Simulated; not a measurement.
Calculated field gradients at the nuclei for CdSe under strain

The cell is a COD entry, relaxed with PBE at fixed cell and then changed (z compressed by 1 %, ions relaxed).

```cif
data_structure
_symmetry_space_group_name_H-M 'P 1'
_symmetry_Int_Tables_number 1
_cell_length_a 4.2990
_cell_length_b 4.2990
_cell_length_c 6.9399
_cell_angle_alpha 90.000
_cell_angle_beta 90.000
_cell_angle_gamma 120.000
_cell_volume 111.08
loop_
_atom_site_label
_atom_site_type_symbol
_atom_site_fract_x
_atom_site_fract_y
_atom_site_fract_z
_atom_site_occupancy
Cd1 Cd 0.33333 0.66667 0.99932 1
Cd2 Cd 0.66667 0.33333 0.49932 1
Se3 Se 0.33333 0.66667 0.37747 1
Se4 Se 0.66667 0.33333 0.87747 1
```

Sites (sets of like atoms) are named by element and the number of their first atom in this list.

All values are calculated (DFT, PBE, plane waves and PAW, scalar-relativistic, 420 eV cutoff, Γ-centred 12×12×6 k-points, Fermi–Dirac smearing 0.02 eV), not measured.

Conventions: |V_zz| ≥ |V_yy| ≥ |V_xx|, η = (V_xx − V_yy)/V_zz, C_Q = eQV_zz/h.

(1) What field gradients does the calculation give at each kind of site?

Answers

(1) 

| site | atoms (order as listed) | first shell | V_zz (10²¹ V/m²) | η | C_Q (MHz) |
| --- | --- | --- | --- | --- | --- |
| Cd | 1, 2 | 4 Se at 2.62 Å | 0.19 | 0.00 | – |
| Se | 3, 4 | 4 Cd at 2.62 Å | -0.56 | 0.00 | – |

An axis of threefold or higher order runs through Cd and Se, so V_zz lies along it and η is zero.

Cd, Se have no stable isotope with a ground-state quadrupole moment in the table, so no C_Q is given.

Without spin–orbit coupling (the program notes it for Cd) the gradients can shift by some per cent, and by up to a factor of two, as the program warns.

Time and hardware: the run behind this (4 atoms in its input) took 48 s of wall time on one thread of Intel Xeon Platinum 8375C (Ice Lake), with a peak memory of 0.67 GiB. The command was `dft run input.yaml --threads 1 --pin off --max-ram 3072MiB --backend cpu --events-out ev --progress --plain --runs-dir out`. The host was shared, so the time is rough. The program was a development build.
